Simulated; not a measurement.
**Notes on K$_{4}$Bi$_{8}$O$_{3}$**

```xyz
15
Lattice="0.0866 6.3520 -0.0378 6.5302 -3.0883 -0.0768 2.9442 0.0957 -9.9811" Properties=species:S:1:pos:R:3 pbc="T T T"
Bi    6.2971    1.6922   -9.9670
Bi    4.8579   -1.4296   -5.0933
Bi    8.7523    0.7196   -7.7206
Bi    0.8531    2.7068   -2.4414
Bi    8.5228   -1.8752   -8.9795
Bi    2.5097    1.3785   -6.1610
Bi    1.1365    5.1518   -1.3192
Bi    7.1774    2.0696   -4.1073
O     6.7821   -2.0430   -4.4022
O     8.3981    2.1562   -9.4672
O     2.9001    5.2836   -5.6977
K     3.6494    1.9835   -3.4169
K     4.3914   -1.3240   -1.5982
K     5.8466    1.3413   -6.5441
K     5.0767    4.6133   -8.6742
```

The numbers come from plane-wave PAW DFT: PBE, no spin polarisation, 420 eV, 3×3×2 (shifted by 0, 0, 0.5 steps) k points, gaussian occupations (width 0.2584 eV). Nothing was relaxed.

(1) What do density and ELF say about some of the short contacts?

(2) Is it stable against the elements?

(3) What happens at the Fermi level?

(4) What does the stress say?

(5) Which atom feels the largest force, and which way?

Origin: a cell with a point defect, so it need not be a known compound. Caveats: many states at the Fermi level without spin polarisation, so a magnetic state may lie lower; the k mesh is coarse if the cell is a metal; atoms or cell far from equilibrium; wide smearing.

## Answers

(1) Bi–O at 2.13 Å: least valence density 0.66 e/Å³ and ELF 0.22 there. Bi–Bi at 2.71 Å: least valence density 0.46 e/Å³ and ELF 0.40 there. K–Bi at 2.87 Å: least valence density 0.21 e/Å³ and ELF 0.12 there. Both are smooth PAW fields, read partly inside the augmentation spheres.

(2) 0.15 eV an atom against the elements' usual phases (free molecules for gases, crystals otherwise, with no correction for O₂ or N₂), so at this geometry it isn't bound against them. Relaxing would lower it.

(3) It is a metal, with about 10 states/eV a cell as the mean within 0.25 eV of the Fermi level, mostly Bi p (73 %) and O p (16 %).

(4) The pressure is 11.0 GPa (compression positive), so with the atoms held at these fractions the cell would first expand; the forces are large, so a full relaxation may end otherwise. The principal stresses 7.7, 10.7, 14.5 GPa differ, so its shape would change too.

(5) The largest is on Bi7: 3.74 eV/Å, components (-0.50, 3.45, 1.35). It makes 166° with the line to a nearest neighbour, Bi4 at 2.71 Å, pointing away from it.

Cost: the run behind this (15 atoms in its input) needed 70 s of wall time on 2 threads (processor not recorded). The program was a development build.
